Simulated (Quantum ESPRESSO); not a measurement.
# FeIrO: zone-centre phonons under several settings

```
CELL_PARAMETERS angstrom
3.58375 0.00000 0.00000
-1.79188 3.10362 0.00000
0.00000 0.00000 3.07765
ATOMIC_POSITIONS crystal
Fe 0.00000 0.00000 0.50000
Ir 0.33333 0.66667 0.50000
O 0.66667 0.33333 0.00000
```

The cell was built by a generator and needn't be a form met in nature.

All runs used Quantum ESPRESSO 7.5; potentials GBRV 1.5 LDA; k mesh 4 × 4 × 4, shifted; collinear spin, ferromagnetic start; cutoff 762 eV; occupations fermi-dirac, width 0.05 eV.

```tsv
level	geometry	volume (Å³/atom)	pressure (GPa)	lowest optical mode without the field (cm⁻¹)	highest optical mode without the field (cm⁻¹)
LDA	relaxed at 0 GPa	11.54	-0.2	286i	266
LDA	relaxed at 3 GPa	11.37	2.8	289i	247
LDA	relaxed at 8 GPa	?	7.8	?	?
LDA	relaxed at 15 GPa	10.80	14.8	304i	270
```

Task: What stands in the row left open?

Result: Volume 11.11 Å³/atom; lowest optical mode without the field 294i cm⁻¹; highest optical mode without the field 234 cm⁻¹.

Values marked i are imaginary: the cell is unstable against those modes at that level, or the meshes are too thin.

Caveats: all runs use coarse meshes; the mesh is thin for the phonons of a metal; some modes are imaginary; a cell with one magnetic atom can't hold antiferromagnetic order, which such compounds often take; the cell is more than 3 GPa from zero pressure, which shifts response properties (some runs).

For the row left open. Caveat: the k mesh is coarse (spacing up to 0.51 Å⁻¹), so the values aren't converged; the mesh is thin for the phonons of a metal; some modes are imaginary; the cell is more than 3 GPa from zero pressure, which shifts response properties; a cell with one magnetic atom can't hold antiferromagnetic order, which such compounds often take.

Cost: 4 timed runs behind this (LDA phonon) took 4.2 to 5 min of wall time each, on 4 MPI ranks of Arm Neoverse V2. The hosts were shared, so the times are rough.
